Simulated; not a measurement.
# CsGe3Cl: competing structures

Computed with an electronic-structure code, DFT PBE, scalar-relativistic, plane waves, PAW. All cells share a 420 eV cutoff and Γ-centred k meshes spaced at most about 0.3 Å⁻¹ (about 0.25 or finer for metals, 2π included). No spin polarisation.

Formation energies are uncorrected and refer to the elements' standard structures at the same level (Cl₂ as a molecule).

All energies are static (0 K, no zero-point motion). The comparison covers the computed candidates alone.

Invented guesses were relaxed alike, and ends that match in structure were merged. ΔE counts from the first row. Coordination counts Cs or Ge atoms around Cl (for each partner element, those within 1.25 times its shortest distance or 1.15 times the sum of covalent radii, where it is the nearest in units of that sum or under 1.3; the shortest distance is added where it exceeds 1.18 times the sum of covalent radii). The ends were matched against large subsets of the Crystallography Open Database and the Materials Project, so a missing match doesn't prove that a structure is unreported.

| # | reached from | type and space group | atoms | Å³/atom | coordination | ΔE (meV/atom) | gap on mesh (eV) | in databases |
| --- | --- | --- | --- | --- | --- | --- | --- | --- |
| 1 | CoBiO3 type (P4mm) | P4mm (No. 99) | 5 | 29.3 | Cl 4 | 0 | 0.00 | no match |
| 2 | random cell | R-3m (No. 166) | 5 | 40.2 | Cl 6 from 2.9 Å | 483 | 0.00 | no match |
| 3 | ScRu3C type (Pm-3m) | antiperovskite, Pm-3m (No. 221) | 5 | 30.5 | Cl 6 from 2.7 Å | 905 | 0.00 | no match |
| 4 | random cell | Pm-3m (No. 221) | 5 | 44.9 | Cl 8 from 5.3 Å | 1956 | 0.00 | no match |

The lowest: Space group P4mm (No. 99), tetragonal, a = 3.940 Å, c = 9.434 Å. Cs is surrounded by 4 Cl at 3.30 Å, 5 Ge at 3.91–4.09 Å and 4 Cs at 3.94 Å; Ge on a site of symmetry 2mm is surrounded by 6 Ge at 2.76–2.79 Å, 4 Ge at 3.94 Å and 2 Cs at 4.09 Å; Ge on a site of symmetry 4mm has 4 Ge at 2.76 Å, 4 Cl at 3.51 Å and 1 Cs at 3.91 Å; Cl has 4 Cs at 3.30 Å, 4 Ge at 3.51 Å and 4 Cl at 3.94 Å. Its energy over the elements is −0.34 eV/atom. It lies below the elements, which doesn't yet make it stable against other compounds or structures. An observed structure of this formula, if there is one, may be missing.

```
CELL_PARAMETERS angstrom
3.93974 0.00000 0.00000
0.00000 3.93974 0.00000
0.00000 0.00000 9.43351
ATOMIC_POSITIONS crystal
Cs 0.50000 0.50000 0.41451
Ge 0.50000 0.00000 0.79404
Ge 0.50000 0.50000 0.99956
Ge 0.00000 0.50000 0.79404
Cl 0.00000 0.00000 0.22637
```

The second: Space group R-3m (No. 166), trigonal, a = 5.728 Å, c = 21.225 Å. Around Cs lie 6 Ge at 3.90 Å; Ge is surrounded by 2 Cl at 2.86 Å, 4 Ge at 2.86 Å and 2 Cs at 3.90 Å; around Cl lie 6 Ge at 2.86 Å. Counting Cs or Ge atoms around Cl, the first has Cl 4 and the second has Cl 6 from 2.9 Å. Cells relaxed within their symmetry can be saddle points.

```cif
data_structure
_symmetry_space_group_name_H-M 'R-3m:H'
_symmetry_Int_Tables_number 166
_cell_length_a 5.7276
_cell_length_b 5.7276
_cell_length_c 21.2246
_cell_angle_alpha 90.000
_cell_angle_beta 90.000
_cell_angle_gamma 120.000
_cell_volume 603.00
loop_
_atom_site_label
_atom_site_type_symbol
_atom_site_symmetry_multiplicity
_atom_site_Wyckoff_symbol
_atom_site_fract_x
_atom_site_fract_y
_atom_site_fract_z
_atom_site_occupancy
Cs1 Cs 3 b 0.66667 0.33333 0.83333 1
Ge1 Ge 9 e 0.50000 0.00000 0.00000 1
Cl1 Cl 3 a 0.00000 0.00000 0.00000 1
```

Some structure types and database cells were kept out of the candidates from the start, so a known form may be missing.
